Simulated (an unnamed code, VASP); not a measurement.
# Cross-check of BiH3 between VASP and the unnamed code, part 2 of 2

One calculation is typed for both programs; each brings its own data sets. How far apart do they land? The cell is generated by rule, not measured, and may not be a known phase. The two relaxations start from unlike cells of this crystal (the structure described is the unnamed code's start), so only their ends are compared.

VASP 6.6.1 and the unnamed code.

So far: The structure; VASP: relaxation of cell and atoms, PBEsol.

The structure was built from a prototype and need not be the compound's stable phase.

### Step 3. The unnamed code: relaxation of cell and atoms, PBEsol

Level of this step: the unnamed code beside VASP: Kohn-Sham DFT, plane waves, PBEsol (unnamed code).

The unnamed code runs on its default PAW (the set named soft_2) files.

Its own start cell and the same functional, mesh and smearing now go to the unnamed code, which takes its cutoff from its data sets.

File input.yaml:

```yaml
crystal:
  lattice:
    - [4.1628261251, 0.0, 0.0]
    - [0.0, 4.1628261251, 0.0]
    - [0.0, 0.0, 8.3256522502]
  atoms:
    - { symbol: Bi, position: [-0.0002303797, -0.0002303797, 0.0] }
    - { symbol: Bi, position: [0.0002303797, 0.0002303797, 0.5] }
    - { symbol: H, position: [0.552840571, -0.0009275983, 0.0] }
    - { symbol: H, position: [0.447159429, 0.0009275983, 0.5] }
    - { symbol: H, position: [0.0009275983, 0.447159429, 0.5] }
    - { symbol: H, position: [-0.0009275983, 0.552840571, 0.0] }
    - { symbol: H, position: [0.0, 0.0, 0.25] }
    - { symbol: H, position: [0.0, 0.0, 0.75] }
kpoints:
  mp_grid: { grid: [8, 8, 4] }
hamiltonian:
  xc: pbesol
scf:
  occupations: { method: methfessel_paxton, width: 0.2 }
output:
  forces: true
  stress: true
  eigenvalues: true
relax:
  adjacent_minimum: "off"
  f_tol: 0.002
  max_steps: 120
  cell: { stress_tol: 0.03 }
```

The run is started by

```sh
> dft run input.yaml --threads 4 --pin off --max-ram 7168MiB --backend cpu --events-out ev --progress --plain --runs-dir out
```

Numbers of over 12 decimals in the logs are rounded to 6 here.

What it wrote:

```text
Engine: dft, aarch64-unknown-linux-gnu
Pseudopotentials: kind: paw
Pseudopotential: Bi, paw, valence charge 15, recommended cutoff 420 eV (normal), Bi.paw
Pseudopotential: H, paw, valence charge 1, recommended cutoff 420 eV (normal), H.paw
Functional definition: PBEsol
  exchange = pbesol_x
  correlation = pbesol_c
Crystal: 8 atoms, lattice volume = 144.276 Å³
Basis set: ecut = 420 eV, 2787 PW (Γ), exchange–correlation on 60×60×120 points (8 copies of the dense FFT grid, shifted against one another)
Bands: 26, of which v1, the nominal top of the filled ones, is band 18 counted from 1 (17 counted from 0)
Symmetry: 8 space group operations
Space group: Cmcm (ITA 63), of the structure as read, at distance tolerance 5.2e-5 Å
k-points: 63 of 256
Non-local potential: Bi, projectors of the file, l = 0: 2, l = 1: 2, l = 2: 2, l = 3: 2
Non-local potential: H, projectors of the file, l = 0: 2, l = 1: 1
PAW form: soft (Blöchl's): semilocal exchange-correlation on the pseudo side does not see the compensation charge
PAW frozen core: Bi, regenerated for the run's functional, and the local potential with it (the file was generated under x = pbe(κ = 0.804, μ = 0.219515), c = pbe(β = 0.066725))
PAW one-centre angular grid: Bi, 590 points (default); XC on 64 Gauss nodes
PAW one-centre angular grid: H, 110 points (default); XC on 64 Gauss nodes
Initial density: superposition of atomic densities (neutral atoms: chi_scale 0, normalization atom), corrected by the library's trained network
Initial wavefunctions: pseudopotential atomic-orbital guess
Functional: x = pbesol(κ = 0.804, μ = 0.123457), c = pbesol(β = 0.046)
SCF iter   1: F=—  HF=-24574.240188 eV  |F-HF|=—  |Δ(HF+E_count)|=         —  Δρ=6.58e-3  dr2=6.37e-2  ethr=1.77e-3  ⟨swp⟩=5.9  Hψ=7995  notcnv=0
preconditioner: auto → LDOS  [metal: Δε(μ)=0.102 eV  Ē_g=9.865 eV  σ=0.200 eV  W_gap=0.41  n_scr=28 (ndim 8)  ℏωp=12.4 eV  f_vac=0.195  D(μ)=0.65/eV (n_scr^D=2)  β→1.0]
SCF iter   2: F=—  HF=-24574.239296 eV  |F-HF|=—  |Δ(HF+E_count)|=   8.92e-4  S|Δr|=    0.00e0  Δρ=3.28e-3  dr2=1.72e-2  ethr=1.77e-4  ⟨swp⟩=3.0  Hψ=3590  notcnv=0  defer=74
SCF iter   3: F=—  HF=-24574.233405 eV  |F-HF|=—  |Δ(HF+E_count)|=   5.89e-3  S|Δr|=    0.00e0  Δρ=4.42e-4  dr2=3.89e-4  ethr=4.78e-5  ⟨swp⟩=2.1  Hψ=2556  notcnv=0  defer=74
SCF iter   4: F=—  HF=-24574.233507 eV  |F-HF|=—  |Δ(HF+E_count)|=   1.02e-4  S|Δr|=    0.00e0  Δρ=1.60e-4  dr2=4.22e-5  ethr=1.08e-6  ⟨swp⟩=2.0  Hψ=2637  notcnv=0  defer=74
SCF iter   5: F=—  HF=-24574.233490 eV  |F-HF|=—  |Δ(HF+E_count)|=   1.64e-5  S|Δr|=    0.00e0  Δρ=2.65e-5  dr2=1.04e-6  ethr=1.17e-7  ⟨swp⟩=2.0  Hψ=2753  notcnv=0  defer=81
SCF iter   6: F=-24574.233492 eV  HF=-24574.233492 eV  |F-HF|=5.06e-8  |Δ(HF+E_count)|=   1.57e-6  S|Δr|=    0.00e0  Δρ=5.89e-6  dr2=6.18e-8  ethr=2.78e-10  ⟨swp⟩=11.2  Hψ=9305  notcnv=0
SCF 1 converged in 6 iterations: F = -24574.233492 eV  dr2 = 6.18e-8
  greatest PAW one-centre occupation: 0.989 electrons in one spin orbital (limit 2), on the Bi atom at site 1 (counted from 0), in its partial waves of l = 2
relax step   1: F+E_penalty+E_count = -24574.23349198 eV  Δ(F+E_penalty+E_count) = +0.000e0 eV  max|allowed force component| = 5.855e-2 eV/Å  Δτ_max = 0.0000 Å  P = +2.202 GPa  Ω = 144.276 Å³  (6 SCF iters, dr2 threshold 1.00e-7 eV, accepted)
[...]
relax step  32: F+E_penalty+E_count = -24574.58354962 eV  Δ(F+E_penalty+E_count) = -1.003e-3 eV  max|allowed force component| = 2.121e-3 eV/Å  Δτ_max = 0.0224 Å  P = +0.011 GPa  Ω = 156.022 Å³  energy of the carried Pulay correction = +7.532e-4 eV  (7 SCF iters, dr2 threshold 2.38e-9 eV, accepted)
[...]
relax step  33: F+E_penalty+E_count = -24574.58338082 eV  Δ(F+E_penalty+E_count) = +1.688e-4 eV  max|allowed force component| = 1.034e-3 eV/Å  Δτ_max = 0.0048 Å  P = -0.003 GPa  Ω = 156.423 Å³  energy of the carried Pulay correction = +5.708e-4 eV  (6 SCF iters, dr2 threshold 2.81e-10 eV, accepted)
[...]
relax step  34: F+E_penalty+E_count = -24574.58286113 eV  Δ(F+E_penalty+E_count) = +5.197e-4 eV  max|allowed force component| = 1.004e-3 eV/Å  Δτ_max = 0.0000 Å  P = -0.005 GPa  Ω = 156.423 Å³  stress off target by 1.05e-2 GPa  SCF on the basis re-selected at this cell (its energy is not comparable with the rows above)  (5 SCF iters)
basis re-selected at this cell: Δ(F+E_penalty+E_count) = +5.197e-4 eV, ΔP = -0.001 GPa vs the last step (what re-selecting the basis moved, of the pressure what is left beyond the Pulay correction that the steps carried, after the strain that the cell walked since its last selection, with what the two solves' SCF thresholds leave and, on support functions, any second-order correction that the steps lacked; it is no m [...]
SCF converged after 5 iterations
Stability not checked: this state was not tested for a lower state beside it, because cold or Methfessel-Paxton smearing, or corrected tetrahedra, fill the levels in a way that the test cannot read (fill_not_monotonic; see scf.lower_state_search)
Free energy (F): -24574.582861 eV
Harris-Foulkes:  -24574.582861 eV  (|F-HF|=1.24e-10)
Internal energy: -24574.583690 eV  (E = F + TS)
E sigma→0 (E₀):  -24574.583068 eV
Entropy (-TS):   0.000829 eV (0.104 meV/atom)
Fermi energy:    2.860433 eV
Step filling:    the computed levels leave a gap of 0.7161 eV = 3.6 smearing widths at the electron count; against every level under it full and every level over it empty, smearing changes F+E_penalty+E_count by +0.090 meV and its σ→0 estimate by -0.117 meV
--- Per-component energies (eV) ---
  E_band       = -442.509864
  E_kinetic    = 680.214273
  E_local      = -4249.226934  (includes V_loc(G=0)·N_el)
  E_nonlocal   = 1133.107192
  E_hartree    = 1461.986306
  E_xc         = -349.124633
  E_vxc        = -351.443890  (∫ρ·V_xc dr)
  E_paw        = -21022.786477  (= ΣΔE_a)
  E_vpaw       = -579.125632  (= ΣTr[D̂ρ^β])
  E_aug_tail   = -0.007606  (compensation charges beyond the density's cutoff)
  E_ewald      = -2228.925316
  E_core_change = 0.179504  (= ΣΔE_core)
  E_smearing   = 0.000829  (= −TS)
  E_closure    = 0.000000  (closes the sum)
  Σ components = -24574.582861   (vs F -24574.582861, Δ=0.00e0)
--- Forces (eV/Å), atoms counted from 1 ---
  atom   1  Bi    -0.00100365    -0.00100365     0.00000000
  atom   2  Bi     0.00100365     0.00100365     0.00000000
  atom   3  H      0.00086128    -0.00002801     0.00000000
  atom   4  H     -0.00086128     0.00002801     0.00000000
  atom   5  H      0.00002801    -0.00086128     0.00000000
  atom   6  H     -0.00002801     0.00086128     0.00000000
  atom   7  H      0.00000000    -0.00000000    -0.00000000
  atom   8  H      0.00000000    -0.00000000     0.00000000
  max |Σ_I F_I| component: 1.53e-30 eV/Å
--- Stress (GPa, compression-positive) ---
       -0.004768      -0.005757       0.000000
       -0.005757      -0.004768       0.000000
        0.000000       0.000000      -0.004951
  P = ⅓ Tr σ = -0.0048 GPa (-0.048 kbar)
--- Band table (eV; the first three rows and the last of 63) ---
  k-point 0: bands = [... 14 lower, 0.4883, 0.7120, 0.7881, 2.2448, 3.1961, 4.6039, 4.7693, 4.7779, ... 4 higher]
  k-point 1: bands = [... 14 lower, 0.3517, 0.4650, 0.8262, 1.2173, 3.9813, 4.7117, 4.7610, 4.7677, ... 4 higher]
  k-point 2: bands = [... 14 lower, 0.4085, 0.4085, 0.9334, 0.9334, 4.3381, 4.3381, 4.7552, 4.7552, ... 4 higher]
  k-point 62: bands = [... 14 lower, -0.9230, -0.9230, -0.4670, -0.4670, 6.1148, 6.1148, 7.0269, 7.0269, ... 4 higher]
--- Relaxed structure (30 steps of the walk, 29 accepted, 4 SCFs on fresh bases) ---
  F+E_penalty+E_count = -24574.58286113 eV   max|allowed force component| = 1.004e-3 eV/Å   (the final SCF, on the basis selected at the relaxed cell)
  cell:  # Å, volume = 156.4230 Å³
    - [4.466459, -0.977542, 0.0]
    - [-0.977542, 4.466459, 0.0]
    - [0.0, 0.0, 8.235534]
  atoms:
    - { symbol: Bi, position: [0.059726, 0.059726, 0] }
    - { symbol: Bi, position: [-0.059726, -0.059726, 0.5] }
    - { symbol: H, position: [0.630468, -0.035643, 0] }
    - { symbol: H, position: [0.369532, 0.035643, 0.5] }
    - { symbol: H, position: [0.035643, 0.369532, 0.5] }
    - { symbol: H, position: [-0.035643, 0.630468, 0] }
    - { symbol: H, position: [-1.790584019566464e-18, -1.298173414185727e-19, 0.25] }
    - { symbol: H, position: [-1.7905840195664664e-18, -1.298173414185733e-19, 0.750000] }
```

Wall time 2.2 min (4 threads of Arm Neoverse V2, shared host); peak memory 0.59 GiB.

Reading the cycles: dr2 is the Hartree energy of the density residual (eV), the measure of convergence; HF is the Harris–Foulkes estimate of the energy, which meets the free energy F at convergence.

### Step 4. Side by side

Known differences besides the potentials themselves: the cutoff is 420 eV in the unnamed code and 500 eV in VASP; the unnamed code makes its cores anew for this functional, VASP keeps those of its PBE data sets; the unnamed code adds a Pulay correction to the stress that steers its cell, VASP none. Total energies have different zeros and are not compared.

Compared:

```tsv
quantity	unnamed code	VASP	difference
volume (Å³)	156.42	155.22	+0.77 %
edge a after relaxation, in the typed setting (Å)	4.572	4.536	+0.81 %
edge c after relaxation, in the typed setting (Å)	8.236	8.217	+0.22 %
```

### Step 5. Summary of results

| Quantity | Value |
| --- | --- |
| difference in edge a after relaxation, in the typed setting (relaxation of cell and atoms, PBEsol) | 0.81 % |

What this shows: The difference in edge a after relaxation, in the typed setting is 0.81 % (relaxation of cell and atoms, PBEsol), within the 1.2 % picked in this series as the mark of a large difference, as far as the stopping tolerances let one tell. How closely two codes agree says nothing of how well the functional describes the real material.

[Lines on the potential files, build, host, timing and source positions are cut from VASP's logs without a mark.]

[Logs are printed without paths, hosts, clocks, repeated set-up lines and the standing remarks that a program may print on its own settings, such as how far it seeks lower states.]

[Hosts, paths, dates, database ids (printed as entryN), source tags and the programs' standing remarks are cut or masked in the printed files.]

[VASP runs that did not converge can be left out without a line of their own.]
